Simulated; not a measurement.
ZnCdS2 as one 4-atom ordering (P3m1) on the wurtzite lattice (r2SCAN geometry), in the program:

```cif
data_structure
_symmetry_space_group_name_H-M 'P 1'
_symmetry_Int_Tables_number 1
_cell_length_a 3.9653
_cell_length_b 3.9653
_cell_length_c 6.5751
_cell_angle_alpha 90.000
_cell_angle_beta 90.000
_cell_angle_gamma 120.000
_cell_volume 89.53
loop_
_atom_site_label
_atom_site_type_symbol
_atom_site_fract_x
_atom_site_fract_y
_atom_site_fract_z
_atom_site_occupancy
Zn1 Zn 0.33333 0.66667 0.99929 1
Cd1 Cd 0.66667 0.33333 0.50613 1
S1 S 0.33333 0.66667 0.35309 1
S2 S 0.66667 0.33333 0.89149 1
```

G0W0@r2SCAN with 490 empty bands, a screening cutoff of 180 eV and a 6×6×2 mesh (PAW, contour deformation) gives 2.632 eV over the mesh points, from an r2SCAN gap of 1.885 eV; it sums over 512 bands with 525 plane waves in the screening and a wave cutoff of 500 eV. G0W0 here is at a finite number of bands, screening cutoff and k mesh, not at the basis limit. These are computed values for a spin-unpolarised cell that may be hypothetical; none is a measurement.

Question: Another run gave a Kohn-Sham gap of 1.885 eV and a G0W0 gap of 2.656 eV, summing over 974 bands with 869 plane waves in the screening and a wave cutoff of 500 eV. What was changed?

Answer: Empty bands 952, screening cutoff 260 eV. The counts of bands and plane waves show that both rose or fell; the cutoff follows only within a few eV.

Question: Estimate the gap with potentials of the kind norm-conserving, with them a wave cutoff of 1306 eV.

Answer: 2.664 eV (+0.032 eV), from a Kohn-Sham gap of 1.895 eV.

The runs are scalar-relativistic, without spin-orbit coupling.

With a shallow d shell on the cation, G0W0 converges slowly in bands and cutoff, so these values are in doubt.

Timing: 3 timed runs behind this (inputs of 4 atoms) needed 27 to 61 s of wall time each, on one NVIDIA H100 GPU, with 2 threads of AMD EPYC 7R13 (Zen 3). The hosts were shared with other jobs. The program was a development build.
